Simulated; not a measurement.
## Ge started on a Si site and a Si vacancy, 4.36 Å apart on the ideal sites in zincblende SiC, 63 atoms, charge 0

All numbers come from an electronic-structure code (PAW, plane waves, no spin–orbit coupling) at the single k point (¼, ¼, ¼) without its symmetry partners. The atoms were relaxed with PBEsol in a fixed cell; other functionals are single points on those atoms unless said otherwise. The valence top and gap of the host come from its small cell on a dense mesh, with the band extrema sought between the mesh points, lined up by the mean potential, PBEsol gap 1.24 eV, r²SCAN gap 1.71 eV.

Cell: a = 8.714 Å, b = 8.714 Å, c = 8.714 Å, α = 90.00°, β = 90.00°, γ = 90.00°.

Nearest atoms after relaxation, from the placed atom (for vacancies from the middle of the vacant sites): C at 1.95 Å, C at 1.95 Å, C at 1.95 Å, C at 1.96 Å, Si at 3.09 Å, Si at 3.09 Å, Si at 3.09 Å, Si at 3.09 Å.

Chemical potentials μ are those of reference phases of the elements at zero temperature by the same functional (the usual solids, diamond for C, grey Sn, and the molecules H2, N2, O2, F2, Cl2, Br2 and S8).

```csv
functional,E(defect) − E(host) − Σ nμ + q·E_VBM (eV),monopole (eV),alignment (eV),formation energy at E_F = VBM (eV),moment (μB),"wall time, shared host"
PBEsol,9.38,0.00,0.00,9.38,2.0,26 s (relaxation)
r²SCAN,8.97,0.00,0.00,8.97,2.0 (absolute 3.8),24 s
```

r²SCAN one-electron levels near the gap (the ten most localised at most), from the host's valence top:

```csv
level (eV),spin,filling,atoms sharing it,element of the atom with most weight
0.04,up,1.00,10.4,C
1.00,down,0.00,11.0,C
1.34,up,0.00,3.4,C
1.64,down,0.00,5.2,C
1.91,down,0.00,5.6,C
```

All elements are taken at their own reference at once; growth conditions shift these energies, within the limits that competing phases set.

One k point and a cell of this size can leave errors of several tenths of an eV in such numbers.

Wall times, where recorded: PBEsol single point (4 runs, 2 atoms), 1.9 to 2.9 s each on 7 to 8 threads, plus one NVIDIA GB300 GPU for 3 of the runs; r2SCAN single point (5 runs, 2 to 63 atoms), 1.8 to 51 s each on 2 to 8 threads, plus one NVIDIA GB300 GPU for one of the runs; PBEsol relaxation (63 atoms), 53 s on 7 threads. They ran on 2 to 8 threads of Arm Neoverse V2 (where recorded), plus one NVIDIA GB300 GPU for 4 of the runs. Each time covers all that its run computed. Some machines were shared, and the program was a development build.
